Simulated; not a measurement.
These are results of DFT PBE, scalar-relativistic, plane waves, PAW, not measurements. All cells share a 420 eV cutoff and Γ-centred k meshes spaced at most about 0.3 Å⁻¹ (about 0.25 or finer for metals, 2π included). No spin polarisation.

Temperature and zero-point effects are left out.

Question: Which of these relaxed structures of InGaN2 is the lowest in energy?
A.

```
CELL_PARAMETERS angstrom
3.99974 0.00000 0.00000
0.00000 3.99974 0.00000
0.00000 0.00000 10.18584
ATOMIC_POSITIONS crystal
In 0.00000 0.00000 0.50000
Ga 0.50000 0.50000 0.50000
N 0.00000 0.00000 0.05412
N 0.00000 0.00000 0.94588
```

B.

```
CELL_PARAMETERS angstrom
1.69599 0.97918 5.57652
-1.69599 0.97918 5.57652
0.00000 -1.95836 5.57652
ATOMIC_POSITIONS crystal
In 0.04483 0.04483 0.04483
Ga 0.54428 0.54428 0.54428
N 0.42816 0.42816 0.42816
N 0.91378 0.91378 0.91378
```

C.

```
CELL_PARAMETERS angstrom
3.14328 0.00000 0.00000
-1.57164 2.72216 0.00000
0.00000 0.00000 6.43208
ATOMIC_POSITIONS crystal
In 0.66667 0.33333 0.00000
Ga 0.00000 0.00000 0.50000
N 0.66667 0.33333 0.32755
N 0.66667 0.33333 0.67244
```

D.

```
CELL_PARAMETERS angstrom
1.58757 0.91659 5.20884
-1.58757 0.91659 5.20884
0.00000 -1.83317 5.20884
ATOMIC_POSITIONS crystal
In 0.50000 0.50000 0.50000
Ga 0.00000 0.00000 0.00000
N 0.25788 0.25788 0.25788
N 0.74211 0.74211 0.74211
```

Answer: B. The next of these, D, lies 0.32 eV/atom higher. Forms: B R3m; D R-3m; A P4/mmm; C P-6m2. Counting N atoms around Ga and In (those within 1.25 times the shortest such distance or 1.15 times the sum of covalent radii, 1.27 where that leaves under three; a plus sign parts nearer from farther groups; the shortest distance is added where it exceeds 1.18 times the sum of covalent radii): B has In 4, Ga 4; D has In 6, Ga 6; A has In 2+2 from 4.5 Å, Ga 8+8 from 5.4 Å; C has In 2, Ga 6. A holds N–N pairs as short as in free N₂ molecules (shortest 1.10 Å) (bonds between like non-metal atoms; other contacts aren't counted). All come from invented guesses. Shaken at random and relaxed again, B came back. The lowest form computed isn't among them: it has the chalcopyrite type, space group I-42d (No. 122), 13.7 Å³/atom and lies 51 meV/atom below the best shown.

The k mesh leaves some 4 meV/atom of noise in the energy of each metallic cell. No dispersion correction is applied, so the spacing and binding between layers, chains or molecules are poorly described (P4/mmm), and this can change margins and order among such cells. Cells without such a test can be saddle points. Some types were kept out of the candidates beforehand, so the set may lack a known form.
